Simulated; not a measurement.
Computed with an electronic-structure code, DFT PBE, scalar-relativistic, plane waves, PAW. All cells share a 420 eV cutoff and Γ-centred k meshes spaced at most about 0.3 Å⁻¹ (about 0.25 or finer for metals, 2π included). No spin polarisation in the final relaxations.

Temperature and zero-point effects are left out.

Two forms of Sc2GaN were relaxed alike.

A.

```
Sc Ga N
1.0
     2.91719    0.00000    0.00000
     0.00000    3.12733    0.00000
     0.00000    0.00000    7.14742
Sc Ga N
2 1 1
Direct
  0.50000 0.50000 0.25744
  0.50000 0.00000 0.61408
  0.00000 0.00000 0.97043
  0.00000 0.50000 0.49134
```

B.

```
Sc Ga N
1.0
     3.35689    0.00000    0.00000
     0.00000    3.35689    0.00000
     0.00000    0.00000    7.03344
Sc Ga N
2 1 1
Direct
  0.00000 0.50000 0.17209
  0.50000 0.00000 0.82791
  0.50000 0.50000 0.50000
  0.00000 0.00000 0.00000
```

Question: Which form is favoured at zero pressure, and by what margin per atom?

Answer: A is lower, by 19 meV/atom. A has space group Pmm2 (No. 25), 16.3 Å³/atom and no gap on its mesh; B has space group P-4m2 (No. 115), 19.8 Å³/atom and no gap. Counting Ga or Sc atoms around N (for each partner element, those within 1.25 times its shortest distance or 1.15 times the sum of covalent radii, where it is the nearest in units of that sum or under 1.3), A has N 6 and B has N 4. The denser one is the lower, and pressure would at first widen the difference. Both come from invented guesses. A third cell relaxed alike, in R-3m, lies 0.39 eV/atom below the lower of the two.

Cells relaxed within their symmetry can be saddle points.

Time and hardware: 3 of the runs behind this (PBE cell relaxation; inputs of 4 atoms) took 4.3 to 8.7 min of wall time each, on one thread of Intel Xeon at 2.5 GHz (Skylake/Cascade Lake). Launch command: `dft run input.yaml --threads 1 --pin off --max-ram 2560MiB --backend cpu --events-out ev --progress --plain --runs-dir out`. The hosts were shared, so the times are rough. The program was a development build.
